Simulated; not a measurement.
# Notes on ThIr₂

```
Th Ir
1.0
     0.00000    3.97173    3.97173
     3.97173    0.00000    3.97173
     3.97173    3.97173    0.00000
Th Ir
2 4
Direct
  0.00000 0.00000 0.00000
  0.25000 0.25000 0.25000
  0.62500 0.62500 0.62500
  0.12500 0.62500 0.62500
  0.62500 0.62500 0.12500
  0.62500 0.12500 0.62500
```

The numbers come from plane-wave PAW DFT: r2SCAN, no spin polarisation, 500 eV, 7×7×7 Γ-centred k points, fermi-dirac occupations (width 0.1 eV). Nothing was relaxed.

(1) Are the atoms at rest?

(2) Is it stable against the elements?

(3) Metal or insulator?

(4) What does the stress say?

(5) Give the Bader charges.

(6) Describe some of the short contacts.

Origin: a known structure type with other elements, at an estimated volume, so it need not be a known compound. Caveats: atoms or cell far from equilibrium.

## Answers

(1) The forces vanish by the symmetry of the sites.

(2) -0.74 eV an atom against the elements' usual phases (free molecules for gases, crystals otherwise, with no correction for O₂ or N₂), so it is bound against them; other compounds may still compete. Relaxing would lower it.

(3) It is a metal, with about 6.1 states/eV a cell as the mean within 0.25 eV of the Fermi level, mostly Ir d (52 %), Th d (23 %) and Th f (12 %).

(4) The pressure is -17.6 GPa (compression positive), so with the atoms held at these fractions the cell would first shrink.

(5) Bader charges in e: Th +1.76, Ir -0.88. In the mean Th gives up most and Ir takes most.

(6) Ir–Ir at 2.81 Å: least valence density 0.38 e/Å³ and ELF 0.37 there. Th–Ir at 3.29 Å: least valence density 0.20 e/Å³ and ELF 0.18 there. Th–Th at 3.44 Å: least valence density 0.12 e/Å³ and ELF 0.05 there. These are pseudo-fields; inside the PAW spheres they differ from the all-electron ones.

Time and hardware: the run behind this (6 atoms in its input) took 49 s of wall time on one thread (processor not recorded). The program was a development build.
